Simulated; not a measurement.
BaCaTe2 as one 4-atom ordering (R-3m) on the rocksalt lattice, relaxed with r2SCAN: 4 runs in a plane-wave code, each a calculation of independent-particle optics. Space group R-3m (No. 166), trigonal; conventional cell a = 4.748 Å, c = 23.337 Å, 37.96 Å³ an atom. Ca has 6 Te at 3.25 Å; Ba has 6 Te at 3.48 Å; Te has 3 Ca at 3.25 Å and 3 Ba at 3.48 Å. Note: simulated data, non-magnetic, for a generated structure that need not be the stable one.

```
CELL_PARAMETERS angstrom
2.37387 1.37056 7.77908
-2.37387 1.37056 7.77908
0.00000 -2.74111 7.77908
ATOMIC_POSITIONS crystal
Ca 0.00000 0.00000 0.00000
Ba 0.50000 0.50000 0.50000
Te 0.25848 0.25848 0.25848
Te 0.74152 0.74152 0.74152
```

On meshes this coarse, single peaks can be features of the mesh. No local fields, no excitons; the zone sum runs over the cells of the mesh, and ε∞ includes the bands left out of the spectrum. Up to four peaks are listed, those above 15 % of the tallest and inside the complete range; the four can differ from row to row. Rows marked drawn have settings drawn at random (some not listed).

| functional | k mesh | broadening (eV) | scissors (eV) | range (eV) | settings | direct gap on the mesh before scissors (eV) | ε∞ xx | ε∞ yy | ε∞ zz | complete up to (eV) | tallest peaks of mean ε₂ (eV) |
| --- | --- | --- | --- | --- | --- | --- | --- | --- | --- | --- | --- |
| PBE | 6×6×6 | 0.1 | 0.00 | 0–13 | chosen | 2.18 | 6.91 | 6.91 | 7.02 | 13.0 | 3.20 4.80 5.50 6.60 |
| r2SCAN | 6×6×6 | 0.1 | 0.00 | 0–13 | chosen | 2.56 | 5.95 | 5.95 | 6.04 | 13.0 | 3.65 5.35 6.10 7.20 |
| PBE | 6×6×6 | 0.1 | 0.79 (to HSE06) | 0–13 | chosen | 2.18 | 6.04 | 6.04 | 6.12 | 13.0 | 4.00 5.60 6.30 7.40 |
| r2SCAN | 6×6×6 | 0.25 | 2.50 | 0–15 | drawn | 2.56 | 4.40 | 4.40 | 4.44 | 15.0 | 7.80 11.40 13.40 |

The fundamental gap is indirect (1.49 eV with PBE on 6×6×6); the table holds the direct one.

Spin-orbit coupling is left out, which matters wherever the heavy atoms make up the band edges.

Timing: 4 timed runs behind this (inputs of 4 atoms) took 66 s to 2.5 min of wall time each, on 4 threads of Arm Neoverse V2. Launch command: `dft run input.yaml --threads 4 --pin off --max-ram 3686MiB --backend cpu --events-out ev --progress --plain --runs-dir out`. The hosts were shared, and the program was a development build.
